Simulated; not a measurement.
The calculation used DFT PBE, scalar-relativistic, plane waves, PAW. Cutoff 420 eV, Γ-centred meshes of about 0.25 Å⁻¹ or finer for metals and 0.3 Å⁻¹ for insulators (2π included), Gaussian smearing. No spin polarisation.

Temperature and zero-point effects are left out.

Compare these two cells of ScAgSbCl, each relaxed at this level.

A.

Space group P4/nmm:1 (No. 129). a = 4.772 Å, b = 4.772 Å, c = 7.702 Å, α = 90.00°, β = 90.00°, γ = 90.00°
```tsv
atom	site	symmetry	x	y	z
Sc	2a	-4m2	0.0000	0.0000	0.0000
Ag	2b	-4m2	0.0000	0.0000	0.5000
Sb	2c	4mm	0.0000	0.5000	0.2897
Cl	2c	4mm	0.5000	0.0000	0.1380
```

B.

Space group P3m1 (No. 156). a = 4.166 Å, b = 4.166 Å, c = 7.505 Å, α = 90.00°, β = 90.00°, γ = 120.00°
| atom | site | symmetry | x | y | z |
| --- | --- | --- | --- | --- | --- |
| Sc | 1a | 3m. | 0.0000 | 0.0000 | 0.5732 |
| Ag | 1a | 3m. | 0.0000 | 0.0000 | 0.1741 |
| Sb | 1b | 3m. | 0.3333 | 0.6667 | 0.3540 |
| Cl | 1c | 3m. | 0.6667 | 0.3333 | 0.7604 |

Question: Which would you expect to be lower, and how large is the difference?

Answer: B is lower, by 18 meV/atom. A has space group P4/nmm (No. 129), 21.9 Å³/atom and no gap on its mesh; B has space group P3m1 (No. 156), 28.2 Å³/atom and a gap of 0.35 eV. Counting Ag, Sb or Sc atoms around Cl (for each partner element, those within 1.25 times its shortest distance or 1.15 times the sum of covalent radii, where it is the nearest in units of that sum or under 1.3), A has Cl 4 and B has Cl 3. In A, Sc is surrounded by 4 Cl at 2.61 Å and 4 Sb at 3.27 Å; Ag has 4 Sb at 2.88 Å; Sb has 4 Ag at 2.88 Å, 4 Sc at 3.27 Å, 1 Cl at 3.29 Å and 4 Cl at 3.57 Å; Cl is surrounded by 4 Sc at 2.61 Å, 1 Sb at 3.29 Å and 4 Sb at 3.57 Å. In B, Sc is surrounded by 3 Cl at 2.79 Å, 3 Sb at 2.91 Å and 1 Ag at 2.99 Å; Ag has 3 Sb at 2.76 Å and 1 Sc at 2.99 Å; Sb is surrounded by 3 Ag at 2.76 Å and 3 Sc at 2.91 Å; Cl has 3 Sc at 2.79 Å. Both come from trial cells of a structure search, whose lowest cell (R-3m, 26.4 Å³/atom) lies 142 meV/atom below the lower of the two.

Weakly bound directions are ill-defined at this level, which has no dispersion term (P3m1), and this can change margins and order among such cells. These runs have no spin–orbit coupling, which can matter for Sb. Kohn–Sham gaps at this level usually fall short of measured ones. The missing spin–orbit coupling can work the other way here. The zero gap of P4/nmm may come from the functional, which often closes small gaps, or the cell may be a true semimetal. Trial moments fell under 0.15 μB along the way in P4/nmm; another start might hold them. Small gaps are read on the mesh alone, and bands can cross between its points. Cells relaxed within their symmetry can be saddle points. Some candidate types were left out of the draw beforehand, so a known form may be missing.

Wall time of the runs, where recorded: PBE single point (2 runs, 8 atoms), 27 to 34 s each; PBE cell relaxation (3 runs, 4 to 8 atoms), 50 s to 4.8 min each. They ran on one thread of Intel Xeon at 2.7 GHz. Launch command: `dft run input.yaml --threads 1 --pin off --max-ram 2560MiB --backend cpu --events-out ev --progress --plain --runs-dir out`. The times give a sense of scale, and aren't a controlled comparison. The hosts were shared, so the times are rough. The program was a development build.
